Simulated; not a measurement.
**Settings compared: Pb**

The input file (plane waves):

```yaml
crystal:
  lattice:
    - [1.797418, 3.113217, 0.0]
    - [-1.797418, 3.113217, 0.0]
    - [0.0, 0.0, 5.630573]
  atoms:
    - { symbol: Pb, position: [0.33333, 0.33334, 0.25] }
    - { symbol: Pb, position: [0.66666, 0.66667, 0.75] }
  symmetry: { tolerance: 0.0003 }
kpoints:
  mp_grid: { grid: [6, 6, 3], shift: [0, 0, 0] }
magnetization:
  spin_polarized: false
scf:
  occupations: { method: gaussian, width: 0.0195 }
hamiltonian:
  pseudopotentials: { kind: paw }
  xc: pbesol
basis:
  ecutwfc: 420
output:
  forces: true
  stress: true
  eigenvalues: true
```

Launch command:

```bash
dft run input.yaml --threads 1 --pin off --max-ram 2560MiB --backend cpu --events-out ev --progress --plain --runs-dir out
```

Origin of the cell: a known structure type with other elements, at an estimated volume, so it need not be a known compound.

Output of this run (shortened):

```
Warning: the atoms were moved onto the symmetric positions of the space group found under crystal.symmetry.tolerance 3.0e-4 (fractional; no operation is sought that the atoms, as they stand i […]
Pseudopotentials: kind: paw
Pseudopotential: Pb, paw, valence charge 14, recommended cutoff 420 eV (normal), Pb.paw
Functional definition: PBEsol
  exchange = pbesol_x
  correlation = pbesol_c
Crystal: 2 atoms, lattice volume = 63.015 Å³
Basis set: ecut = 420 eV, 1231 PW (Γ), exchange–correlation on 50×50×80 points (8 copies of the dense FFT grid, shifted against one another)
Bands: 18, of which v1, the nominal top of the filled ones, is band 14 counted from 1 (13 counted from 0)
Symmetry: 24 space group operations
Space group: P63/mmc (ITA 194), of the structure as read, at distance tolerance 1.2e-3 Å
k-points: 14 of 108
Initial density: superposition of atomic densities (neutral atoms: chi_scale 0, normalization atom), corrected by the library's trained network
Functional: x = pbesol(κ = 0.804, μ = 0.123457), c = pbesol(β = 0.046)
SCF iter   1: F=—  HF=-23509.825413 eV  Δρ=2.48e-3  dr2=4.83e-3
SCF iter   2: F=—  HF=-23509.822314 eV  Δρ=1.35e-3  dr2=1.58e-3  defer=5
SCF iter   3: F=—  HF=-23509.821772 eV  Δρ=3.55e-4  dr2=6.82e-5  defer=5
SCF iter   4: F=—  HF=-23509.821774 eV  Δρ=3.37e-4  dr2=6.31e-5  defer=5
SCF iter   5: F=—  HF=-23509.821748 eV  Δρ=1.45e-4  dr2=1.18e-5  defer=5
SCF iter   6: F=—  HF=-23509.821742 eV  Δρ=3.30e-5  dr2=6.15e-7  defer=5
SCF iter   7: F=-23509.821742 eV  HF=-23509.821742 eV  Δρ=4.23e-6  dr2=9.57e-9
SCF 1 converged in 7 iterations: F = -23509.821742 eV  dr2 = 9.57e-9
SCF converged after 7 iterations
Free energy (F): -23509.821742 eV
Harris-Foulkes:  -23509.821742 eV  (|F-HF|=9.23e-9)
Internal energy: -23509.819514 eV  (E = F + TS)
E sigma→0 (E₀):  -23509.820628 eV
Entropy (-TS):   -0.002228 eV (-1.114 meV/atom)
Fermi energy:    10.237062 eV
--- Per-component energies (eV) ---
  E_band       = -91.927021
  E_kinetic    = 577.104515
  E_local      = -2085.948781  (includes V_loc(G=0)·N_el)
  E_nonlocal   = 703.286466
  E_hartree    = 824.608793
  E_xc         = -437.547145
  E_vxc        = -264.871594  (∫ρ·V_xc dr)
  E_paw        = -20511.262252  (= ΣΔE_a)
  E_vpaw       = -670.720621  (= ΣTr[D̂ρ^β])
  E_aug_tail   = 0.000092  (compensation charges beyond the density's cutoff)
  E_ewald      = -2580.185435
  E_core_change = 0.124233  (= ΣΔE_core)
  E_smearing   = -0.002228  (= −TS)
  Σ components = -23509.821742   (vs F -23509.821742, Δ=0.00e0)
--- Forces (eV/Å), atoms counted from 1 ---
  atom   1  Pb     0.000000     0.000000     0.000000
  atom   2  Pb    -0.000000    -0.000000     0.000000
  max |Σ_I F_I| component: 0.00e0 eV/Å
--- Stress (GPa, compression-positive) ---
       -3.443093       0.000000       0.000000
        0.000000      -3.443093       0.000000
        0.000000       0.000000       0.308778
  P = ⅓ Tr σ = -2.1925 GPa (-21.925 kbar)
```

The same input was run again with these changes:

1. `scf.algorithm` default → direct_min; `kpoints.mp_grid.grid` [6, 6, 3] → [8, 8, 4]
2. `kpoints.mp_grid.grid` [6, 6, 3] → [8, 8, 4]; `kpoints.mp_grid.shift` [0, 0, 0] → [0.5, 0.5, 0.5]
3. `kpoints.mp_grid.shift` [0, 0, 0] → [0.5, 0.5, 0.5]
4. `scf.occupations` { method: gaussian, width: 0.0195 } → { method: fixed }; `scf.max_iter` default → 50

```csv
run,end,SCF iterations,P (GPa),max force component (eV/Å),moment (μB),ΔE(σ→0) (meV/atom)
base,converged,7,-2.19,0.000,–,0
1,converged,4,-1.93,0.000,–,0.11
2,converged,6,-1.94,0.001,–,7.74
3,converged,7,-2.34,0.023,–,11.52
4,converged,6,3.05,0.000,–,678.36
```

Energies are compared only where functional, datasets, charge and starting cell are the same.

Not properties of the system: run 4 (fixed occupations whatever the gap).

Caveats of the base run: no spin-orbit coupling, though heavy elements are present; the k mesh is coarse if the cell is a metal.

Run 2: the k mesh keeps only part of the crystal's symmetry.
Run 3: the k mesh keeps only part of the crystal's symmetry.

The base run ran for 1.2 s on 1 thread of Arm Neoverse V2, with other jobs on the host, peak memory 0.34 GiB, from the program's own first density.
